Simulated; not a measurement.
## Zn₃S₂O (I-4m2) at 2 levels of theory

One geometry, relaxed with PBE; plane waves with PAW potentials, scalar-relativistic. No spin polarisation. Gaps are the least over mesh and band path; pressure is positive in compression.

```cif
data_structure
_symmetry_space_group_name_H-M 'I-4m2'
_symmetry_Int_Tables_number 119
_cell_length_a 3.6874
_cell_length_b 3.6874
_cell_length_c 15.1596
_cell_angle_alpha 90.000
_cell_angle_beta 90.000
_cell_angle_gamma 90.000
_cell_volume 206.13
loop_
_atom_site_label
_atom_site_type_symbol
_atom_site_symmetry_multiplicity
_atom_site_Wyckoff_symbol
_atom_site_fract_x
_atom_site_fract_y
_atom_site_fract_z
_atom_site_occupancy
Zn1 Zn 4 e 0.50000 0.50000 0.18669 1
Zn2 Zn 2 a 0.00000 0.00000 0.00000 1
S1 S 4 f 0.50000 0.00000 0.40650 1
O1 O 2 c 0.00000 0.50000 0.25000 1
```

| level | cutoff (eV) | k mesh | gap (eV) | pressure (GPa) |
| --- | --- | --- | --- | --- |
| PBE | 420 | 10×10×10 | 1.11 | 0.0 |

**Question.** What comes out on the same cell with r2SCAN?

**Answer.**
```json
{"level": "r2SCAN", "cutoff (eV)": "500", "k mesh": "10×10×10", "gap (eV)": "1.59", "pressure (GPa)": "-3.1"}
```

It was reached by relaxing an invented guess, and it needn't be the stable form of this composition.

Wall times with 6 atoms in the input, where recorded: PBE cell relaxation, 3.2 min; PBE single point, 4.9 min; r2SCAN single point, 8.9 min. They ran on one thread of Arm Neoverse V1. Each time covers all that its run computed. The hosts were shared, so the times are rough. The program was a development build.
